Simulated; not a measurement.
Computed with DFT PBE, scalar-relativistic, plane waves, PAW. Settings: cutoff 420 eV, Γ-centred meshes spaced at most about 0.3 Å⁻¹, and about 0.25 Å⁻¹ or finer for metals (2π included), Gaussian smearing. No spin polarisation.

Each guess is relaxed in cell and atoms at zero pressure, on a coarse mesh first where it starts far from rest and then on a converged one. The steps can't lower the symmetry of the start, but it can rise. Energies are static (0 K, no zero-point motion).

Two unrelaxed guesses for Sn2GeO2:

A.

```
Sn Ge O
1.0
     3.61932    0.00000    0.00000
    -1.80966    3.13442    0.00000
     0.00000    0.00000    8.66774
Sn Ge O
2 1 2
Direct
  0.33333 0.66667 0.67606
  0.33333 0.66667 0.32394
  0.66667 0.33333 0.00000
  0.66667 0.33333 0.77505
  0.66667 0.33333 0.22495
```

B.

```
Sn Ge O
1.0
     4.99148    0.00000    0.00000
    -2.49574    4.32275    0.00000
     0.00000    0.00000    5.06757
Sn Ge O
2 1 2
Direct
  0.66667 0.33333 0.00000
  0.33333 0.66667 0.50000
  0.66667 0.33333 0.50000
  0.00000 0.00000 0.63786
  0.00000 0.00000 0.36214
```

Problem. Do they relax into the same structure? If not, which is lower?

Solution. No. A ends lower, by 0.94 eV/atom. A: P-6m2 at 19.7 Å³/atom → P-6m2 at 19.0 Å³/atom; B: P-6m2 at 21.9 Å³/atom → P-6m2 at 21.7 Å³/atom. The shortest distance is 2.16 Å (Ge–O) in the end of A and 1.41 Å (O–O) in the end of B. The end of B holds O–O pairs (shortest 1.41 Å, as in peroxide); in the end of A the shortest O–O distance is 3.23 Å. End of A. Conventional cell: a = 3.226 Å, c = 10.540 Å. Sn is surrounded by 3 O at 2.28 Å; Ge has 2 O at 2.16 Å; O has 1 Ge at 2.16 Å and 3 Sn at 2.28 Å. End of B. Conventional cell: a = 4.805 Å, c = 5.429 Å. Sn on its first site is surrounded by 2 Ge at 2.71 Å; Ge is surrounded by 5 Sn at 2.71–2.77 Å and 6 O at 2.86 Å; O is surrounded by 1 O at 1.41 Å, 3 Ge at 2.86 Å and 3 Sn at 2.86 Å; 1 more site not described.

Ends held by symmetry can be saddle points. Neither end is the lowest form computed: that has space group I4/mmm (No. 139) and lies 70 meV/atom below the better end. No dispersion correction is applied, so the spacing and binding between layers, chains or molecules are poorly described (P-6m2 at 19.0 Å³/atom), and this can change margins and order among such cells. Some types were kept out of the candidates beforehand, so the set may lack a known form.
